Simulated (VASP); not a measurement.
# MoS2 in VASP: single point with PBEsol+D4

Aim: the single point of MoS2 with PBEsol+D4.

All numbers are computed with VASP 6.6.1; they aren't measurements. Logs are shortened: lines on timing, memory, paths and dates and some standing lists are left out, and cuts for length are marked.

## 1. The slab as given

The cell holds a slab with vacuum, 3 atoms: a = 3.181 Å, b = 3.181 Å, c = 25.900 Å, α = 90.00°, β = 90.00°, γ = 120.00°.

The cell was built by a generator and needn't be a form met in nature.

## 2. Single point, PBEsol+D4

The input, INCAR:

```
PREC = Accurate ; ENCUT = 520
EDIFF = 1E-6 ; ISMEAR = 0
SIGMA = 0.04 ; LREAL = F
LASPH = T ; NELM = 100
ALGO = Fast ; ISIF = 2
LWAVE = F ; LCHARG = F
LDIPOL = T ; IDIPOL = 3
DIPOL = 0.5 0.5 0.359 ; GGA = PS
IVDW = 13 ; NBANDS = 20
```

The input, KPOINTS:

```
regular mesh
0
Gamma
  12 12 1
```

The input, POSCAR:

```
MoS2
1.0
    3.1809039431      0.0000000000      0.0000000000
   -1.5904519716      2.7547436217      0.0000000000
    0.0000000000      0.0000000000     25.9000000000
S Mo
2 1
Direct
    0.6666666667      0.3333333333      0.2989891981
    0.6666666667      0.3333333333      0.4180144474
    0.3333333333      0.6666666667      0.3585259733
```

Potentials or basis: VASP PAW PBE potentials, release 64 (S, Mo_sv).

Launch:

```sh
$ cat potpaw_PBE.64/S/POTCAR potpaw_PBE.64/Mo_sv/POTCAR > POTCAR
$ mpirun -np 1 vasp_std > vasp.out
```

OUTCAR:

```text
PREC = Accurate
   ENCUT = 520
   EDIFF = 1E-6
   ISMEAR = 0
   LREAL = F
   LASPH = T
   NELM = 100
   ISIF = 2
   GGA = PS
   IVDW = 13

 ion  position               nearest neighbor table
   1  0.667  0.333  0.299-   3 2.40   3 2.40   3 2.40
   2  0.667  0.333  0.418-   3 2.40   3 2.40   3 2.40
   3  0.333  0.667  0.359-   2 2.40   2 2.40   2 2.40   1 2.40   1 2.40   1 2.40

  LATTYP: Found a hexagonal cell.
 ALAT       =     3.1809039431
 C/A-ratio  =     8.1423395561

  Lattice vectors:

 A1 = (   3.1809039431,   0.0000000000,   0.0000000000)
 A2 = (  -1.5904519716,   2.7547436217,   0.0000000000)
 A3 = (   0.0000000000,   0.0000000000,  25.9000000000)

Analysis of symmetry for initial positions (statically):
=====================================================================
 Subroutine PRICEL returns:
 Original cell was already a primitive cell.

 Routine SETGRP: Setting up the symmetry group for a
 hexagonal supercell.

 Subroutine GETGRP returns: Found  6 space group operations
 (whereof  6 operations were pure point group operations)
 out of a pool of 24 trial point group operations.

The static configuration has the point symmetry C_3v.

Analysis of symmetry for dynamics (positions and initial velocities):
=====================================================================
 Subroutine PRICEL returns:
 Original cell was already a primitive cell.

 Routine SETGRP: Setting up the symmetry group for a
 hexagonal supercell.

 Subroutine GETGRP returns: Found  6 space group operations
 (whereof  6 operations were pure point group operations)
 out of a pool of 24 trial point group operations.

The dynamic configuration has the point symmetry C_3v.

 Subroutine INISYM returns: Found  6 space group operations
 (whereof  6 operations are pure point group operations),
 and found     1 'primitive' translations

----------------------------------------------------------------------------------------

                                     Primitive cell

  volume of cell :     226.9507

  direct lattice vectors                    reciprocal lattice vectors
     3.180903943  0.000000000  0.000000000     0.314376045  0.181505094  0.000000000
    -1.590451972  2.754743622  0.000000000     0.000000000  0.363010188  0.000000000
     0.000000000  0.000000000 25.900000000     0.000000000  0.000000000  0.038610039

  length of vectors
     3.180903943  3.180903943 25.900000000     0.363010188  0.363010188  0.038610039

  position of ions in fractional coordinates (direct lattice)
     0.666666667  0.333333333  0.298989198
     0.666666667  0.333333333  0.418014447
     0.333333333  0.666666667  0.358525973

  ion indices of the primitive-cell ions
   primitive index   ion index
                 1           1
                 2           2
                 3           3

----------------------------------------------------------------------------------------

 KPOINTS: regular mesh

Automatic generation of k-mesh.
 Grid dimensions read from file:
 generate k-points for:   12   12    1

 Generating k-lattice:

  Cartesian coordinates                     Fractional coordinates (reciprocal lattice)
     0.026198004  0.015125425  0.000000000     0.083333333  0.000000000  0.000000000
     0.000000000  0.030250849  0.000000000     0.000000000  0.083333333  0.000000000
     0.000000000  0.000000000  0.038610039     0.000000000  0.000000000  1.000000000

  Length of vectors
     0.030250849  0.030250849  0.038610039

  Shift w.r.t. Gamma in fractional coordinates (k-lattice)
     0.000000000  0.000000000  0.000000000

 Subroutine IBZKPT returns following result:
 ===========================================

 Found     19 irreducible k-points:

 Following reciprocal coordinates:
            Coordinates               Weight
  0.000000  0.000000  0.000000      1.000000
  0.083333 -0.000000  0.000000      6.000000
  0.166667  0.000000  0.000000      6.000000
  0.250000  0.000000  0.000000      6.000000
  0.333333  0.000000  0.000000      6.000000
  0.416667  0.000000  0.000000      6.000000
[... 11 lines left out ...]
  0.333333  0.250000  0.000000     12.000000
  0.333333  0.333333  0.000000      2.000000
   k-points           NKPTS =     19   k-points in BZ     NKDIM =     19   number of bands    NBANDS=     20
   number of dos      NEDOS =    301   number of ions     NIONS =      3
   total plane-waves  NPLWV = 112896
   dimension x,y,z NGX =    24 NGY =   24 NGZ =  196
   dimension x,y,z NGXF=    48 NGYF=   48 NGZF=  392
   ions per type =               2   1
   NGX,Y,Z   is equivalent  to a cutoff of  12.54, 12.54, 12.58 a.u.
   NGXF,Y,Z  is equivalent  to a cutoff of  25.09, 25.09, 25.16 a.u.
 SYSTEM =  unknown system
   PREC   = accura    normal or accurate (medium, high low for compatibility)
   ISTART =      0    job   : 0-new  1-cont  2-samecut
   ICHARG =      2    charge: 1-file 2-atom 10-const
   ISPIN  =      1    spin polarized calculation?
   LNONCOLLINEAR =      F non collinear calculations
   LSORBIT =      F    spin-orbit coupling
   LASPH  =      T    aspherical Exc in radial PAW
   ENCUT  =  520.0 eV  38.22 Ry    6.18 a.u.   5.91  5.91 48.16*2*pi/ulx,y,z
   NELM   =    100;   NELMIN=  2; NELMDL= -5     # of ELM steps
   EDIFF  = 0.1E-05   stopping-criterion for ELM
   LREAL  =      F    real-space projection
   EDIFFG = 0.1E-04   stopping-criterion for IOM
   NSW    =      0    number of steps for IOM
   IBRION =     -1    ionic relax: 0-MD 1-quasi-New 2-CG
   NFREE  =      0    steps in history (QN), initial steepest desc. (CG)
   ISIF   =      2    stress and relaxation
   ISYM   =      2    0-nonsym 1-usesym 2-fastsym
   POTIM  = 0.5000    time-step for ionic-motion
   TEBEG  =    0.0;   TEEND  =   0.0 temperature during run
   PSTRESS=    0.0 pullay stress
   NELECT =      26.0000    total number of electrons
   NUPDOWN=      -1.0000    fix difference up-down
   EMIN   =  10.00;   EMAX   =-10.00  energy-range for DOS
   EFERMI =   0.00;   METHOD = LEGACY
   ISMEAR =     0;   SIGMA  =   0.04  broadening in eV -4-tet -1-fermi 0-gaus
   EFERMI_NEDOS =   21; number of points for ismear=-14 and -15
   IALGO  =     68    algorithm
   IMIX   =      4    mixing-type and parameters
     AMIX     =   0.40;   BMIX     =  1.00
     AMIX_MAG =   1.60;   BMIX_MAG =  1.00
  volume/ion in A,a.u.               =      75.65       510.51
  Fermi-wavevector in a.u.,A,eV,Ry     =   0.795101  1.502522  8.601400  0.632185
  Thomas-Fermi vector in A             =   1.901363
   LORBIT       =      0    0 simple, 1 ext, 2 COOP (PROOUT), +10 PAW based schemes
   GGA     = PS    functional components
   LHFCALC =     F    Hartree Fock is set to
   AEXX    =    0.0000 exact exchange contribution
   IVDW    =    13    specifies the selected vdW correction
   LEPSILON=     F    determine dielectric tensor
   LRPA    =     F    only Hartree local field effects (RPA)
 non-spin polarized calculation
 RMM-DIIS sequential band-by-band and
 Gauss-broadening in eV      SIGMA  =   0.04
  energy-cutoff  :      520.00
  volume of cell :      226.95
 maximum number of plane-waves:      6153
 NGX is ok and might be reduce to    24
   NGX = 11   NGY = 11   NGZ = 97

 dipolmoment           0.000000      0.000000     -0.000001 electrons x Angstroem

 number of electron      25.9999998 magnetization

 dipolmoment           0.000000      0.000000      0.000052 electrons x Angstroem

 Free energy of the ion-electron system (eV)
  ---------------------------------------------------
  ext. energy  EPLUGINS =         0.00000000
  ---------------------------------------------------
  free energy    TOTEN  =       -23.41037066 eV

  energy without entropy =      -23.41037066  energy(sigma->0) =      -23.41037066

 E-fermi :  -2.6504     XC(G=0):  -2.9627

 val. band max:       -2.8996013738   @ k =   0.0000   0.0000   0.0000
 cond. band min:      -1.3532035588   @ k =   0.3333   0.3333   0.0000
 fundamental gap:      1.5463978150
 Fermi energy:        -2.6504007329

 k-point     1 :       0.0000    0.0000    0.0000
  band No.  band energies     occupation
      1     -63.7153      2.00000
      2     -37.9002      2.00000
      3     -37.6883      2.00000
      4     -37.6883      2.00000
      5     -17.1045      2.00000
      6     -15.7105      2.00000
[... 12 lines left out ...]
     19       2.7309      0.00000
     20       3.1384      0.00000

 k-point     2 :       0.0833   -0.0000    0.0000
  band No.  band energies     occupation
      1     -63.7127      2.00000
      2     -37.8950      2.00000
      3     -37.7147      2.00000
      4     -37.6942      2.00000
      5     -17.0000      2.00000
      6     -15.6699      2.00000
[... 12 lines left out ...]
     19       2.8664      0.00000
     20       3.5161      0.00000

 k-point     3 :       0.1667    0.0000    0.0000
  band No.  band energies     occupation
      1     -63.7057      2.00000
      2     -37.8809      2.00000
      3     -37.7862      2.00000
      4     -37.7105      2.00000
      5     -16.7032      2.00000
      6     -15.5546      2.00000
[... 12 lines left out ...]
     19       3.2624      0.00000
     20       3.8150      0.00000

 k-point     4 :       0.2500    0.0000    0.0000
  band No.  band energies     occupation
      1     -63.6961      2.00000
      2     -37.8827      2.00000
      3     -37.8615      2.00000
      4     -37.7327      2.00000
      5     -16.2647      2.00000
      6     -15.3856      2.00000
[... 314 lines left out ...]
 k-point    18 :       0.3333    0.2500    0.0000
  band No.  band energies     occupation
      1     -63.6732      2.00000
      2     -38.0060      2.00000
      3     -37.8877      2.00000
      4     -37.8154      2.00000
      5     -15.0110      2.00000
      6     -14.8747      2.00000
[... 12 lines left out ...]
     19       5.2725      0.00000
     20       6.3737      0.00000

 k-point    19 :       0.3333    0.3333    0.0000
  band No.  band energies     occupation
      1     -63.6719      2.00000
      2     -37.9782      2.00000
      3     -37.9316      2.00000
      4     -37.8128      2.00000
      5     -14.9319      2.00000
      6     -14.8346      2.00000
[... 12 lines left out ...]
     19       4.6958      0.00000
     20       6.6698      0.00000

------------------------ aborting loop because EDIFF is reached ----------------------------------------

 vacuum level on the upper side and lower side of the slab       (xc-potential included)        -0.007        -0.008

  DFT-D4 for vdW energy calculation

  Edisp (eV):   -0.49826

  FORCE on cell =-STRESS in cart. coord.  units (eV):
  Direction    XX          YY          ZZ          XY          YZ          ZX
  --------------------------------------------------------------------------------------
  -------------------------------------------------------------------------------------
  Total      -1.60328    -1.60328     0.03235     0.00000     0.00000     0.00000
  in kB     -11.31848   -11.31848     0.22836     0.00000     0.00000     0.00000
  external pressure =       -7.47 kB  Pullay stress =        0.00 kB

 VOLUME and BASIS-vectors are now :
 -----------------------------------------------------------------------------
  energy-cutoff  :      520.00
  volume of cell :      226.95
      direct lattice vectors                 reciprocal lattice vectors
     3.180903943  0.000000000  0.000000000     0.314376045  0.181505094  0.000000000
    -1.590451972  2.754743622  0.000000000     0.000000000  0.363010188  0.000000000
     0.000000000  0.000000000 25.900000000     0.000000000  0.000000000  0.038610039

 POSITION                                       TOTAL-FORCE (eV/Angst)
 -----------------------------------------------------------------------------------
      1.59045      0.91825      7.74382        -0.000000      0.000000     -0.006227
      1.59045      0.91825     10.82657         0.000000     -0.000000      0.025547
     -0.00000      1.83650      9.28582         0.000000      0.000000     -0.019320
 -----------------------------------------------------------------------------------
    total drift:                                0.000000     -0.000000      0.000089

  FREE ENERGIE OF THE ION-ELECTRON SYSTEM (eV)
  ---------------------------------------------------
  free  energy   TOTEN  =       -23.9086317502 eV

  energy  without entropy=      -23.9086317502  energy(sigma->0) =      -23.90863175

 vacuum level on the upper side and lower side of the slab         2.998         2.997
```

It took 61 s on 1 thread of Intel Xeon 6975P-C (Granite Rapids), shared host; peak memory 0.35 GiB.

Results:

```yaml
Free_energy: -23.9086 eV
Largest_force: 0.026 eV/Å
Band_gap_on_the_k_mesh: 1.55 eV, indirect (least direct gap 1.66 eV)
Dispersion_energy_per_atom: -0.166 eV
```

Forces on the atoms (eV/Å):
```
S    0.000  0.000 -0.006
S    0.000  0.000  0.026
Mo   0.000  0.000 -0.019
```

Levels at points of the mesh, in eV from the valence-band top:
| k point | band 11 | band 12 | band 13 | band 14 | band 15 | band 16 |
| --- | --- | --- | --- | --- | --- | --- |
| (0.00, 0.00, 0.00) | -1.65 | -1.65 | 0.00 | 2.72 | 2.72 | 3.04 |
| (0.50, 0.00, 0.00) | -1.89 | -1.08 | -0.71 | 2.17 | 2.71 | 3.86 |

Caveat: the PAW data sets were made with another functional, which shifts forces and pressure a little.
